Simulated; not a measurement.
The elements of this relaxed trial crystal are hidden behind letters.

```
lattice vectors (Å)
   5.9920    0.0000    0.0000
   0.0000    5.9920    0.0000
   0.0000    0.0000    5.9920
fractional positions
X 0.7443 0.7443 0.2557
X 0.7443 0.2557 0.7443
X 0.2557 0.7443 0.7443
X 0.2557 0.2557 0.2557
Z 0.0000 0.0000 0.0000
Q 0.0000 0.5000 0.5000
Q 0.5000 0.0000 0.5000
Q 0.5000 0.5000 0.0000
```

Method: DFT PBE, scalar-relativistic, plane waves, PAW. Cutoff 420 eV, Γ-centred 6×6×6 mesh (8-atom cell), Gaussian smearing of 0.02 eV, no spin polarisation.

```
Space group                              : P-43m (No. 215)
Conventional cell                        : a = 5.992 Å
Volume per atom                          : 26.89 Å³
Density                                  : 4.82 g/cm³
Energy over the elements                 : −0.647 eV/atom
Gap on the 6×6×6 mesh of the 8-atom cell : 0.87 eV
```

Energies are uncorrected and count from the elements' standard states at the same level.

**Question.** X is a d-block element of period 5, Z is a p-block element of period 4 and Q is a p-block element of period 3. Which elements are they?

**Answer.** X = Cd, Z = Se, Q = S, so the formula is Cd4SeS3. Density times volume gives a mean mass of 4.82 × 26.89/1.6605 = 78.1 u per atom, and this set has 78.1 u. Cd is surrounded by 3 S at 2.58 Å and 1 Se at 2.65 Å; Se has 4 Cd at 2.65 Å; S has 4 Cd at 2.58 Å. Other sets within the hints have nearly the same mass, so mass alone doesn't settle it; this one was computed.

Kohn–Sham gaps at this level usually fall short of measured ones. A structure relaxed within its symmetry needn't be a true minimum.

Wall-clock times with 8 atoms in the input, where recorded: PBE single point, 11 s; PBE cell relaxation (2 runs), 54 to 96 s each. They ran on one thread of Intel Xeon Platinum 8259CL (Skylake/Cascade Lake). Launch command: `dft run input.yaml --threads 1 --pin off --max-ram 2560MiB --backend cpu --events-out ev --progress --plain --runs-dir out`. This isn't a like-for-like benchmark. The hosts were shared with other jobs. The program was a development build.
